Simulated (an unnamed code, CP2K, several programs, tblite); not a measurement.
Energy against volume for TlI, CsCl type, at fixed shape and fractional coordinates, computed by several methods (PBE and r2SCAN, where shown, with plane waves in the unnamed code); the cell shown is that of r2SCAN. Space group Pm-3m (No. 221), cubic; a = 4.244 Å in the conventional setting, 38.22 Å³ an atom. Around Tl lie 8 I at 3.68 Å; around I lie 8 Tl at 3.68 Å. Spin-unpolarised throughout; all numbers are computed. Energies count from each curve's lowest point; fits are third-order Birch-Murnaghan.

```cif
data_structure
_symmetry_space_group_name_H-M 'Pm-3m'
_symmetry_Int_Tables_number 221
_cell_length_a 4.2441
_cell_length_b 4.2441
_cell_length_c 4.2441
_cell_angle_alpha 90.000
_cell_angle_beta 90.000
_cell_angle_gamma 90.000
_cell_volume 76.45
loop_
_atom_site_label
_atom_site_type_symbol
_atom_site_symmetry_multiplicity
_atom_site_Wyckoff_symbol
_atom_site_fract_x
_atom_site_fract_y
_atom_site_fract_z
_atom_site_occupancy
Tl1 Tl 1 a 0.00000 0.00000 0.00000 1
I1 I 1 b 0.50000 0.50000 0.50000 1
```

Problem. PBE/SZV (CP2K), on the shape of the cell shown, gives
```tsv
V (Å³/atom)	E (meV/atom)
33.637	165.45
35.931	76.92
38.224	26.54
40.518	3.38
42.811	0.00
```
What equilibrium volume and bulk modulus follow?

Solution. V₀ = 42.12 Å³ an atom and B₀ = 20 GPa. The lowest point lies at an end of the range, so the fit is barely bracketed.

GFN2-xTB (tblite), on the shape of the cell shown, as a cluster of 16 atoms at the zone centre:
```tsv
V (Å³/atom)	E (meV/atom)
33.637	21.66
35.931	0.00
38.224	12.59
40.518	74.26
42.811	132.93
```
The points scatter about the fit by more than 0.3 meV an atom, so no fit is quoted.

GFN1-xTB (tblite), on the shape of the cell shown, as a cluster of 16 atoms at the zone centre:
```tsv
V (Å³/atom)	E (meV/atom)
33.637	126.31
35.931	41.96
38.224	6.82
40.518	0.00
42.811	30.97
```
This method gives a far smaller gap than DFT, or none.
The points scatter about the fit by more than 0.3 meV an atom, so no fit is quoted.

light PBE (260 eV and a coarse mesh), on the shape of the cell shown:
```tsv
V (Å³/atom)	E (meV/atom)
35.166	217.93
36.695	189.63
38.224	193.57
39.753	117.62
41.282	37.15
42.811	0.00
```
The points scatter about the fit by more than 0.3 meV an atom, since at so low a cutoff the number of plane waves jumps with the volume, so no fit is quoted.

Problem. r2SCAN, on the shape of its own relaxed cell, gives
```tsv
V (Å³/atom)	E (meV/atom)
35.931	10.02
37.078	2.42
38.224	0.00
39.371	1.92
40.518	7.45
```
What equilibrium volume and bulk modulus follow?

Solution. V₀ = 38.26 Å³ an atom and B₀ = 20 GPa.

Spin-orbit coupling is left out; in compounds of Pb, Bi, Tl or Hg it can lower a gap by up to about 1 eV, split its edges or invert the bands.

Wall times, where recorded: PBE single point in the unnamed code (6 runs, 2 atoms), 0.31 to 0.41 s each on 2 threads; r2SCAN single point in the unnamed code (5 runs, 2 atoms), 2.1 to 2.2 s each on 2 threads. They ran on Arm Neoverse V2. The times give a sense of scale, and aren't a controlled comparison. The hosts were shared, and the unnamed code was a development build.
